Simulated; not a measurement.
Ni, bcc: geometry optimisation

These are results of an electronic-structure code, DFT, revPBE, plane waves (420 eV) with PAW, scalar-relativistic, not measurements. The PAW files were generated under PBE, with cores re-solved for the functional.

k-point mesh 16×16×16, Fermi-Dirac smearing 0.1 eV, no spin polarisation. Cell and atoms relax.

Starting structure:

```yaml
crystal:
  lattice:
    - [-1.3984527048, 1.3984527048, 1.3984527048]
    - [1.3984527048, -1.3984527048, 1.3984527048]
    - [1.3984527048, 1.3984527048, -1.3984527048]
  atoms:
    - { symbol: Ni, position: [0.0, 0.0, 0.0] }
hamiltonian:
  xc: revpbe
  pseudopotentials:
    kind: paw
    paw:
      Ni: "pseudopotentials/Ni.paw"
basis:
  ecutwfc: 420
  fft_grid_basis: typed
kpoints:
  mp_grid: { grid: [16, 16, 16], shift: [0, 0, 0] }
magnetization:
  spin_polarized: false
scf:
  occupations: { method: fermi_dirac, width: 0.1 }
relax:
  max_steps: 60
  f_tol: 0.01
  cell: {}
output:
  write_density: true
  write_potential: true
  elf: true
  volumetric_format: npy
```

Question: What cell does the relaxation end in?

Answer: Im-3m with a = 2.815 Å; 11.15 Å³ per atom against 10.94 at the start (2.0 %).

Question: How much energy does the relaxation gain?

Answer: 2.4 meV per atom.

Path of the relaxation (the plane waves are chosen anew near the end, which can shift the energy a little):

```csv
step,E − E(final) (meV/atom),V (Å³/atom),P (GPa),max force (eV/Å)
0,2.41,10.940,3.69,0.000
1,0.68,11.043,1.85,0.000
2,0.10,11.150,0.07,0.000
3,0.10,11.154,0.00,0.000
4,0.00,11.154,-0.02,0.000
```

Spin polarisation is off here; a magnetic state may lie lower.

Timing: the revPBE relaxation behind this took 3.6 s on 2 threads (processor not recorded). The program was a development build.
